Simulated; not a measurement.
All numbers below come from DFT PBE, scalar-relativistic, plane waves, PAW. All cells share a 420 eV cutoff and Γ-centred k meshes spaced at most about 0.3 Å⁻¹ (about 0.25 or finer for metals, 2π included). No spin polarisation.

These are static total energies at zero pressure.

Question: Order these relaxed structures of ScB2Sb3 by energy, lowest first, with the energy over the lowest of them.
1.

```
Sc B Sb
1.0
     3.39946    0.00000    0.00000
     0.00000    3.39946    0.00000
     0.00000    0.00000   10.90585
Sc B Sb
1 2 3
Cartesian
  1.6997 1.6997 0.0000
  1.6997 1.6997 2.2931
  1.6997 1.6997 8.6127
  0.0000 0.0000 8.5901
  0.0000 0.0000 2.3158
  0.0000 0.0000 5.4529
```

2.

```
Sc B Sb
1.0
     3.13878    1.81217    4.65596
    -3.13878    1.81217    4.65596
     0.00000   -3.62435    4.65596
Sc B Sb
1 2 3
Direct
  0.00000 0.00000 0.00000
  0.29249 0.29249 0.29249
  0.70751 0.70751 0.70751
  0.00000 0.50000 0.00000
  0.00000 0.00000 0.50000
  0.50000 0.00000 0.00000
```

3.

```
Sc B Sb
1.0
    -2.41147    3.06325    5.83826
     2.41147   -3.06325    5.83826
     2.41147    3.06325   -5.83826
Sc B Sb
1 2 3
Direct
  0.00000 0.50000 0.50000
  0.32325 0.32325 0.00000
  0.67675 0.67675 0.00000
  0.85432 0.85432 0.00000
  0.14568 0.14568 0.00000
  0.50000 0.50000 0.00000
```

4.

```
Sc B Sb
1.0
     5.06925    0.00000    0.00000
     0.00000    3.72601    0.00000
    -0.00388    0.00000    6.50361
Sc B Sb
1 2 3
Direct
  0.41994 0.00000 0.41296
  0.91256 0.00000 0.31306
  0.46705 0.00000 0.79384
  0.89163 0.00000 0.96835
  0.92369 0.50000 0.50525
  0.38513 0.50000 0.00654
```

Answer: 4 (0 meV/atom), 1 (276 meV/atom), 3 (571 meV/atom), 2 (699 meV/atom). Forms: cell 4 Pm; cell 1 P4/mmm; cell 3 Immm; cell 2 R-3m. Origin: cell 1, cell 2 and cell 3, invented; cell 4, invented, then shaken at random and relaxed again. Even the lowest of the cells shown lies +0.39 eV/atom against the elements.

Spin–orbit coupling, which can matter for Sb, is left out. Cells relaxed within their symmetry can be saddle points. Some candidate types were left out of the draw beforehand, so a known form may be missing.
